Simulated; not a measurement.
Input deck for the program, then the block of the output on the nuclei.

The cell is an entry of the Crystallography Open Database (COD), relaxed with PBE at fixed cell and then changed (z stretched by 1 %, ions relaxed).

```yaml
crystal:
  lattice:
    - [7.4650001562, 0.0, 0.0]
    - [-3.7325000781, 6.4648797745, 0.0]
    - [0.0, 0.0, 5.21362]
  atoms:
    - { symbol: Ti, position: [0.3333333333, 0.6666666667, 0.0] }
    - { symbol: Ti, position: [0.6666666667, 0.3333333333, 0.5] }
    - { symbol: Ti, position: [0.6666666667, 0.3333333333, 0.0] }
    - { symbol: Ti, position: [0.3333333333, 0.6666666667, 0.5] }
    - { symbol: Ti, position: [0.2507051654, 0.0, 0.25] }
    - { symbol: Ti, position: [0.2507051654, 0.2507051654, 0.75] }
    - { symbol: Ti, position: [0.0, 0.2507051654, 0.25] }
    - { symbol: Ti, position: [0.7492948346, 0.0, 0.75] }
    - { symbol: Ti, position: [0.7492948346, 0.7492948346, 0.25] }
    - { symbol: Ti, position: [0.0, 0.7492948346, 0.75] }
    - { symbol: Si, position: [0.6082865092, 0.0, 0.25] }
    - { symbol: Si, position: [0.6082865092, 0.6082865092, 0.75] }
    - { symbol: Si, position: [0.0, 0.6082865092, 0.25] }
    - { symbol: Si, position: [0.3917134908, 0.0, 0.75] }
    - { symbol: Si, position: [0.3917134908, 0.3917134908, 0.25] }
    - { symbol: Si, position: [0.0, 0.3917134908, 0.75] }
kpoints:
  mp_grid: { grid: [6, 6, 7] }
scf:
  occupations: { method: fermi_dirac, width: 0.05 }
hamiltonian:
  xc: pbe
  pseudopotentials: { kind: paw }
output:
  forces: true
  stress: true
  populations: true
  efg: { quadrupole_moments_barn: { Ti: 0.247 }, contact_densities: true }
relax:
  f_tol: 0.02
  max_steps: 60
```

```sh
dft run input.yaml --threads 4 --pin off --max-ram 8192MiB --backend cpu --events-out ev --progress --plain --runs-dir out
```

The run relaxes the ions first, and the block belongs to the relaxed positions.

Of the output, the block on the nuclei alone is shown; the set-up, the SCF iterations, energies, forces and stress are cut. One atom of each set with nearly equal values is shown.

```
--- PAW observables at the nuclei: V_zz in 10²¹ V/m², potentials from the cell's mean, atoms counted from 1 ---
  atom   1  Ti V_zz =    -1.431833   η = 0.0000   by run symmetry: allowed   C_q = -8.5515 MHz
            electrostatic potential = -2531.297469 V   contact ρ = 56785.315290 e/Å³
  atom   5  Ti V_zz =    -4.020158   η = 0.0804   by run symmetry: allowed   C_q = -24.0101 MHz
            electrostatic potential = -2530.566098 V   contact ρ = 56784.056404 e/Å³
  atom  11  Si V_zz =    +3.401372   η = 0.5517   by run symmetry: allowed
            electrostatic potential = -1365.003165 V   contact ρ = 12810.871875 e/Å³
```

The relaxation (3 steps) took 10 s of wall time (38 s of CPU time) and 1.2 GiB at its peak, on 4 threads of AMD EPYC 9R45 (Zen 5) (x86_64; 16 cores open to the job, memory cap 8.0 GiB, no GPU), a shared host with a load of 0.2 a core.

The run finds no gap above 0.1 eV (a metal, or nearly one), so the gradients can move by 10 % or more with the k-mesh.
